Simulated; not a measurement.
The calculation used an electronic-structure code, DFT PBE, scalar-relativistic, plane waves, PAW. Cutoff 420 eV, Γ-centred meshes of about 0.25 Å⁻¹ or finer for metals and 0.3 Å⁻¹ for insulators (2π included), Gaussian smearing. No spin polarisation.

All energies are static (0 K, no zero-point motion).

Two relaxed structures of BaYb2NbRh3:

A.

```xyz
7
Lattice="2.8422 1.6409 5.5213 -2.8422 1.6409 5.5213 0.0000 -3.2819 5.5213" Properties=species:S:1:pos:R:3 pbc="T T T"
Ba    0.0000    0.0000    8.2820
Yb    0.0000    0.0000   13.1973
Yb    0.0000    0.0000    3.3667
Nb    0.0000    0.0000    0.0000
Rh    0.0000    1.6409    5.5213
Rh   -1.4211   -0.8205    5.5213
Rh    1.4211   -0.8205    5.5213
```

B.

```xyz
7
Lattice="5.5929 0.0000 0.0000 0.0000 5.5929 0.0000 0.0000 0.0000 5.4234" Properties=species:S:1:pos:R:3 pbc="T T T"
Ba    0.0000    0.0000    0.0000
Yb    0.0000    2.7965    2.7117
Yb    2.7965    0.0000    2.7117
Nb    2.7965    2.7965    0.0000
Rh    0.0000    2.7965    0.0000
Rh    2.7965    0.0000    0.0000
Rh    2.7965    2.7965    2.7117
```

Question: Which form is favoured at zero pressure, and by what margin per atom?

Answer: A is lower, by 33 meV/atom. A has space group R-3m (No. 166), 22.1 Å³/atom and no gap on its mesh; B has space group P4/mmm (No. 123), 24.2 Å³/atom and no gap. Counting all near atoms (those within 1.25 times the shortest distance at each site; a plus sign parts nearer from farther groups), A has Ba 12, Yb 3+4, Nb 6+2, Rh 8+2 and B has Ba 4, Yb 4, Nb 6, Rh 6. The denser one is the lower, and pressure would at first widen the difference. In A, Ba has 6 Rh at 3.21 Å and 6 Yb at 3.34 Å; Yb has 3 Rh at 2.71 Å, 3 Ba at 3.34 Å, 1 Nb at 3.37 Å and 3 Yb at 3.50 Å; Nb has 6 Rh at 2.84 Å and 2 Yb at 3.37 Å; Rh has 2 Yb at 2.71 Å, 4 Rh at 2.84 Å, 2 Nb at 2.84 Å and 2 Ba at 3.21 Å. In B, Ba has 4 Rh at 2.80 Å, 8 Yb at 3.90 Å and 4 Nb at 3.95 Å; Yb is surrounded by 4 Rh at 2.71–2.80 Å, 4 Ba at 3.90 Å, 4 Nb at 3.90 Å and 4 Yb at 3.95 Å; Nb is surrounded by 6 Rh at 2.71–2.80 Å, 8 Yb at 3.90 Å and 4 Ba at 3.95 Å; Rh on a site of symmetry mmm is surrounded by 2 Yb at 2.71 Å, 2 Ba at 2.80 Å and 2 Nb at 2.80 Å; 1 more site not described. Both come from trial cells of a structure search.

The 4f shell of Yb is treated without a Hubbard U. Trial moments fell under 0.15 μB along the way in P4/mmm; another start might hold them. Cells relaxed within their symmetry can be saddle points.

Wall time of the runs with 7 atoms in the input, where recorded: PBE single point, 1.9 min; PBE cell relaxation (2 runs), 93 s to 3.7 min each. They ran on one thread of Arm Neoverse V2. Launch command: `dft run input.yaml --threads 1 --pin off --max-ram 2560MiB --backend cpu --events-out ev --progress --plain --runs-dir out`. The times give a sense of scale, and aren't a controlled comparison. The hosts were shared, so the times are rough. The program was a development build.
